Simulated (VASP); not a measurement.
# AlAs in VASP: how settings move the PBE single point

Aim: see what changed inputs do to the PBE single point of AlAs (zincblende), under +2.3 % equal strain in all directions.

Program: VASP 6.6.1. PAW datasets, plane waves. No spin polarisation and no zero-point or thermal motion.

**1. Starting point**

The cell comes from an earlier relaxation with r2SCAN in another program.

The symmetry is F-43m (No. 216, cubic); a = 5.808 Å in the conventional setting, 24.50 Å³ an atom. Near Al stand 4 As at 2.52 Å; near As stand 4 Al at 2.52 Å.

The structure in full:

```cif
data_structure
_symmetry_space_group_name_H-M 'P 1'
_symmetry_Int_Tables_number 1
_cell_length_a 4.1072
_cell_length_b 4.1072
_cell_length_c 4.1072
_cell_angle_alpha 60.000
_cell_angle_beta 60.000
_cell_angle_gamma 60.000
_cell_volume 48.99
loop_
_atom_site_label
_atom_site_type_symbol
_atom_site_fract_x
_atom_site_fract_y
_atom_site_fract_z
_atom_site_occupancy
Al1 Al 0.00000 0.00000 0.00000 1
As1 As 0.25000 0.25000 0.25000 1
```

**2. The reference run**

INCAR

```
ENCUT = 520.000000
SIGMA = 0.020000
EDIFF = 1.00e-07
GGA = PE
PREC = Accurate
IBRION = -1
ISIF = 2
ISMEAR = -1
NBANDS = 11
NELM = 120
NSW = 0
LASPH = .TRUE.
LCHARG = .FALSE.
LWAVE = .FALSE.
LREAL = .FALSE.
```

KPOINTS

```
KPOINTS created by Atomic Simulation Environment
0
Gamma
8 8 8
0 0 0
```

POSCAR

```
Al As
 1.0000000000000000
     0.0000000000000000    2.9042199038000001    2.9042199038000001
     2.9042199038000001    0.0000000000000000    2.9042199038000001
     2.9042199038000001    2.9042199038000001    0.0000000000000000
 Al  As
   1   1
Cartesian
  0.0000000000000000  0.0000000000000000  0.0000000000000000
  1.4521099519000000  1.4521099519000000  1.4521099519000000
```

A file KPOINTS_OPT adds named points for the levels; it doesn't enter the self-consistent loop.

Potentials: the recommended PBE PAW datasets, 8 valence electrons.

Started as:

```
> mpirun -np 1 vasp_std
```

The closing lines of the self-consistent loop in OSZICAR:

```text
DAV:  12    -0.937326136012E+01   -0.47430E-06   -0.22370E-06   725   0.764E-03    0.210E-03
DAV:  13    -0.937326157891E+01   -0.21879E-06   -0.17286E-07   776   0.221E-03    0.117E-03
DAV:  14    -0.937326154853E+01    0.30381E-07   -0.22366E-08   407   0.730E-04
   1 F= -.93732615E+01 E0= -.93732615E+01  d E =-.234893E-11
```

It took 7.1 s on 1 MPI rank of Intel Xeon 6975P-C, shared host; peak memory 0.17 GiB.

Values of the reference: energy (σ→0) -9.3733 eV, pressure -2.43 GPa, gap on the mesh 1.46 eV.

**3. Try 1**

INCAR: that of step 2 with these lines changed.

```diff
@@ -1,2 +1 @@
-ENCUT = 520.000000
 SIGMA = 0.020000
@@ -15 +14,3 @@
 LREAL = .FALSE.
+NELECT = 9
+ENCUT = 500
```

KPOINTS is that of step 2.

POSCAR is that of step 2.

Started as:

```
> mpirun -np 1 vasp_std
```

Printed to the terminal (iteration lines stand in OSZICAR):

```text
POSCAR found type information on POSCAR AlAs
 POSCAR found :  2 types and       2 ions
 LDA part: xc-table for (Slater+PW92), standard interpolation
 POSCAR, INCAR and KPOINTS ok, starting setup
 FFT: planning ... GRIDC
 FFT: planning ... GRID_SOFT
 FFT: planning ... GRID
 WAVECAR not read
 entering main loop
 the old and the new charge density differ
    0.390E+00
```

OSZICAR:

```text
N       E                     dE             d eps       ncg     rms          rms(c)
DAV:   1     0.214424566905E+02    0.21442E+02   -0.30662E+03   638   0.561E+02
DAV:   2    -0.279185587292E+01   -0.24234E+02   -0.23315E+02   805   0.930E+01
DAV:   3    -0.406051748022E+01   -0.12687E+01   -0.12572E+01   792   0.208E+01
DAV:   4    -0.407303137632E+01   -0.12514E-01   -0.12508E-01   752   0.242E+00
DAV:   5    -0.407326834464E+01   -0.23697E-03   -0.23697E-03   789   0.317E-01    0.390E+00
DAV:   6    -0.391770328747E+01    0.15557E+00   -0.91757E-01   713   0.365E+00    0.197E+00
DAV:   7    -0.389728672793E+01    0.20417E-01   -0.68214E-02   751   0.129E+00    0.889E-01
DAV:   8    -0.389338871410E+01    0.38980E-02   -0.64380E-03   743   0.456E-01    0.153E-01
DAV:   9    -0.389328962829E+01    0.99086E-04   -0.44909E-04   707   0.107E-01    0.501E-02
DAV:  10    -0.389333304003E+01   -0.43412E-04   -0.13009E-04   728   0.609E-02    0.125E-02
DAV:  11    -0.389332847624E+01    0.45638E-05   -0.15904E-05   740   0.171E-02    0.690E-03
DAV:  12    -0.389333095788E+01   -0.24816E-05   -0.16175E-05   710   0.176E-02    0.759E-03
DAV:  13    -0.389332868552E+01    0.22724E-05   -0.50238E-06   680   0.926E-03    0.200E-03
DAV:  14    -0.389332872693E+01   -0.41403E-07   -0.27281E-07   714   0.290E-03
   1 F= -.38933287E+01 E0= -.38924649E+01  d E =-.172761E-02
```

From OUTCAR:

```text
k-points           NKPTS =     29   k-points in BZ     NKDIM =     29   number of bands    NBANDS=     11

   NELECT =       9.0000    total number of electrons

   dimension x,y,z NGX =    30 NGY =   30 NGZ =   30
   dimension x,y,z NGXF=    60 NGYF=   60 NGZF=   60

  energy-cutoff  :      500.00
  volume of cell :       48.99
      direct lattice vectors                 reciprocal lattice vectors
     0.000000000  2.904219904  2.904219904    -0.172163272  0.172163272  0.172163272
     2.904219904  0.000000000  2.904219904     0.172163272 -0.172163272  0.172163272
     2.904219904  2.904219904  0.000000000     0.172163272  0.172163272 -0.172163272

 k-points in reciprocal lattice and weights: KPOINTS created by Atomic Simulation Env
   0.00000000  0.00000000  0.00000000       0.002
   0.12500000  0.00000000  0.00000000       0.016
   0.25000000  0.00000000  0.00000000       0.016
   0.37500000  0.00000000  0.00000000       0.016
   0.50000000  0.00000000  0.00000000       0.008
   0.12500000  0.12500000  0.00000000       0.012
   0.25000000  0.12500000  0.00000000       0.047
   0.37500000  0.12500000  0.00000000       0.047
[... 21 more k-points ...]

 E-fermi :   5.6609

 k-point     1 :       0.0000    0.0000    0.0000
  band No.  band energies     occupation
      1      -8.5388      2.00000
      2       2.9598      2.00000
      3       2.9598      2.00000
      4       2.9598      2.00000
      5       4.3132      2.00000
      6       7.0565      0.00000
      7       7.0565      0.00000
      8       7.0565      0.00000
      9      10.9903      0.00000
     10      11.7302      0.00000
     11      11.7302      0.00000

 k-point     2 :       0.1250    0.0000    0.0000
  band No.  band energies     occupation
      1      -8.3985      2.00000
      2       1.4930      2.00000
      3       2.8085      2.00000
      4       2.8085      2.00000
      5       5.2005      2.00000
      6       7.3191      0.00000
      7       7.3212      0.00000
      8       7.3212      0.00000
      9      11.0935      0.00000
     10      11.0935      0.00000
     11      11.7404      0.00000

 k-point     3 :       0.2500    0.0000    0.0000
  band No.  band energies     occupation
      1      -8.0116      2.00000
      2      -0.3569      2.00000
      3       2.5093      2.00000
      4       2.5093      2.00000
      5       5.1379      2.00000
      6       7.6466      0.00000
      7       7.6466      0.00000
      8       8.8158      0.00000
      9      10.9621      0.00000
     10      10.9621      0.00000
     11      11.6394      0.00000

 k-point     4 :       0.3750    0.0000    0.0000
  band No.  band energies     occupation
      1      -7.5184      2.00000
      2      -1.7936      2.00000
      3       2.2701      2.00000
      4       2.2701      2.00000
      5       4.8164      2.00000
      6       7.5466      0.00000
      7       7.5466      0.00000
      8      10.0296      0.00000
      9      11.8871      0.00000
     10      12.1764      0.00000
     11      12.1764      0.00000

[... the tables of k-points 5 to 29 left out ...]

  Total        8.3474580      8.3474580      8.3474580     -0.0000000      0.0000000      0.0000000
  in kB      272.9897483    272.9897483    272.9897483     -0.0000000      0.0000000      0.0000000
  external PRESSURE =     272.9897483 kB  Pullay stress =       0.0000000 kB

 POSITION                                       TOTAL-FORCE (eV/Angst)
 -----------------------------------------------------------------------------------
      0.00000      0.00000      0.00000         0.000000      0.000000      0.000000
      1.45211      1.45211      1.45211        -0.000000     -0.000000     -0.000000
 -----------------------------------------------------------------------------------
    total drift:                               -0.000000     -0.000000     -0.000000

  FREE ENERGIE OF THE ION-ELECTRON SYSTEM (eV)
  ---------------------------------------------------
  free  energy   TOTEN  =        -3.8933287269 eV

  energy  without entropy=       -3.8916011145  energy(sigma->0) =       -3.89246492
```

Wall time 7.5 s (1 MPI rank of Intel Xeon 6975P-C, shared host); peak memory 0.17 GiB.

Changed: NELECT = 9, ENCUT = 500. The run ends normally. Its total energy is on another scale than the reference's; the pressure goes from -2.4 to 27.3 GPa. The pressure of a charged cell depends on the background and is no physical response. The cell is charged, with a uniform background to balance it.

**4. Try 2**

INCAR

```
ENCUT = 520.000000
SIGMA = 0.020000
EDIFF = 1.00e-07
PREC = Accurate
IBRION = -1
ISIF = 2
ISMEAR = -1
NBANDS = 11
NSW = 0
LASPH = .TRUE.
LCHARG = .FALSE.
LWAVE = .FALSE.
LREAL = .FALSE.
ALGO = Damped
TIME = 0.1
METAGGA = RTPSS
NELM = 78
```

KPOINTS

```
KPOINTS created by Atomic Simulation Environment
0
Gamma
2 2 2
0 0 0
```

POSCAR is that of step 2.

Started as:

```
> mpirun -np 1 vasp_std
```

Standard output, without the iteration lines:

```text
POSCAR found type information on POSCAR AlAs
 POSCAR found :  2 types and       2 ions
 -----------------------------------------------------------------------------
|                                                                             |
|                                                                             |
|     You enforced a specific xc type in the INCAR file but a different       |
|     I HOPE YOU KNOW WHAT YOU ARE DOING!                                     |
|                                                                             |
 -----------------------------------------------------------------------------

 LDA part: xc-table for (None), standard interpolation
 POSCAR, INCAR and KPOINTS ok, starting setup
 FFT: planning ... GRIDC
 FFT: planning ... GRID_SOFT
 FFT: planning ... GRID
 WAVECAR not read
 entering main loop
 final diagonalization occupied
```

OSZICAR, shortened:

```text
N       E                     dE             d eps       ncg     rms           ort
DAV:   1     0.402300798370E+02    0.40230E+02   -0.33506E+03    33   0.657E+02
DAV:   2     0.796668512822E+01   -0.32263E+02   -0.30767E+02    33   0.121E+02
DAV:   3     0.359531918454E+00   -0.76072E+01   -0.67039E+01    33   0.547E+01
DAV:   4    -0.176482088235E+01   -0.21244E+01   -0.20636E+01    33   0.292E+01
DAV:   5    -0.232907602424E+01   -0.56426E+00   -0.56125E+00    33   0.133E+01
SDA:   6    -0.146547011741E+01    0.86361E+00   -0.11457E+00    33   0.115E+01   0.000E+00
DMP:   7    -0.157340379450E+01   -0.10793E+00   -0.15305E+00    33   0.888E+00   0.101E+01
DMP:   8    -0.171140254339E+01   -0.13800E+00   -0.13524E+00    33   0.573E+00   0.123E+01
DMP:   9    -0.182878782291E+01   -0.11739E+00   -0.94648E-01    33   0.316E+00   0.993E+00
DMP:  10    -0.190792996674E+01   -0.79142E-01   -0.55455E-01    33   0.154E+00   0.632E+00
[... 19 lines left out ...]
DMP:  30    -0.200099498563E+01   -0.60923E-05   -0.43512E-05    33   0.160E-04   0.433E-04
DMP:  31    -0.200099861521E+01   -0.36296E-05   -0.27585E-05    33   0.111E-04   0.260E-04
DMP:  32    -0.200100095264E+01   -0.23374E-05   -0.18815E-05    33   0.779E-05   0.174E-04
DMP:  33    -0.200100255577E+01   -0.16031E-05   -0.13242E-05    33   0.535E-05   0.124E-04
DMP:  34    -0.200100367115E+01   -0.11154E-05   -0.91836E-06    33   0.350E-05   0.896E-05
DMP:  35    -0.200100442316E+01   -0.75201E-06   -0.61100E-06    33   0.218E-05   0.619E-05
DMP:  36    -0.200100490211E+01   -0.47895E-06   -0.38809E-06    33   0.132E-05   0.403E-05
DMP:  37    -0.200100518912E+01   -0.28701E-06   -0.23920E-06    33   0.806E-06   0.250E-05
DMP:  38    -0.200100535402E+01   -0.16490E-06   -0.14791E-06    33   0.516E-06   0.152E-05
DMP:  39    -0.200100544972E+01   -0.95707E-07   -0.95323E-07    33   0.352E-06   0.948E-06
   1 F= -.20010054E+01 E0= -.20010054E+01  d E =-.615770E-11
```

Parts of OUTCAR:

```text
k-points           NKPTS =      3   k-points in BZ     NKDIM =      3   number of bands    NBANDS=     11

   NELECT =       8.0000    total number of electrons

   dimension x,y,z NGX =    32 NGY =   32 NGZ =   32
   dimension x,y,z NGXF=    64 NGYF=   64 NGZF=   64

  energy-cutoff  :      520.00
  volume of cell :       48.99
      direct lattice vectors                 reciprocal lattice vectors
     0.000000000  2.904219904  2.904219904    -0.172163272  0.172163272  0.172163272
     2.904219904  0.000000000  2.904219904     0.172163272 -0.172163272  0.172163272
     2.904219904  2.904219904  0.000000000     0.172163272  0.172163272 -0.172163272

 k-points in reciprocal lattice and weights: KPOINTS created by Atomic Simulation Env
   0.00000000  0.00000000  0.00000000       0.125
   0.50000000  0.00000000  0.00000000       0.500
   0.50000000  0.50000000  0.00000000       0.375

 E-fermi :   3.9930

 k-point     1 :       0.0000    0.0000    0.0000
  band No.  band energies     occupation
      1      -8.0862      2.00000
      2       3.4955      2.00000
      3       3.4955      2.00000
      4       3.4955      2.00000
      5       5.3592      0.00000
      6       7.7205      0.00000
      7       7.7205      0.00000
      8       7.7205      0.00000
      9      12.2266      0.00000
     10      12.4442      0.00000
     11      12.4442      0.00000

 k-point     2 :       0.5000    0.0000    0.0000
  band No.  band energies     occupation
      1      -6.7424      2.00000
      2      -1.8957      2.00000
      3       2.6979      2.00000
      4       2.6979      2.00000
      5       5.5615      0.00000
      6       8.1534      0.00000
      7       8.1534      0.00000
      8      11.2044      0.00000
      9      14.5238      0.00000
     10      14.9100      0.00000
     11      15.0055      0.00000

 k-point     3 :       0.5000    0.5000    0.0000
  band No.  band energies     occupation
      1      -6.2174      2.00000
      2      -1.8147      2.00000
      3       1.4115      2.00000
      4       1.4115      2.00000
      5       5.0267      0.00000
      6       5.8773      0.00000
      7      13.5221      0.00000
      8      13.5223      0.00000
      9      15.1674      0.00000
     10      15.9777      0.00000
     11      16.3671      0.00000

  Total        0.1604336      0.1604336      0.1604336      0.0000000      0.0000000      0.0000000
  in kB        5.2467147      5.2467147      5.2467147      0.0000000      0.0000000      0.0000000
  external PRESSURE =       5.2467147 kB  Pullay stress =       0.0000000 kB

 POSITION                                       TOTAL-FORCE (eV/Angst)
 -----------------------------------------------------------------------------------
      0.00000      0.00000      0.00000         0.000000      0.000000      0.000000
      1.45211      1.45211      1.45211        -0.000000     -0.000000     -0.000000
 -----------------------------------------------------------------------------------
    total drift:                               -0.000001     -0.000001     -0.000001

  FREE ENERGIE OF THE ION-ELECTRON SYSTEM (eV)
  ---------------------------------------------------
  free  energy   TOTEN  =        -2.0010054497 eV

  energy  without entropy=       -2.0010054497  energy(sigma->0) =       -2.00100545
```

It took 27 s on 1 MPI rank of Intel Xeon 6975P-C, shared host; peak memory 0.17 GiB.

Changed: ALGO = Damped, TIME = 0.1, METAGGA = RTPSS, NELM = 78, mesh 2×2×2. The run ends normally. Its total energy is on another scale than the reference's; the pressure goes from -2.4 to 0.5 GPa, the gap on the mesh goes from 1.46 to 1.53 eV. The functional is now revTPSS, on datasets made with PBE. These settings are too coarse to quote the result as the crystal's.

**5. Comparison**

| run | changed | ending | energy change (meV/atom) | pressure (GPa) | gap on the mesh (eV; negative: overlap) | electronic steps | time | usable |
| --- | --- | --- | --- | --- | --- | --- | --- | --- |
| ref. | – | converged | 0 | -2.4 | 1.46 | 14 | 7.1 s | yes |
| 1 | NELECT = 9, ENCUT = 500 | converged | – | 27.3 | – | 14 | 7.5 s | no |
| 2 | ALGO = Damped, TIME = 0.1, METAGGA = RTPSS, NELM = 78, mesh 2×2×2 | converged | – | 0.5 | 1.53 | 39 | 27 s | no |

Of 2 altered inputs, 2 ended normally on a faulty or unsound input.
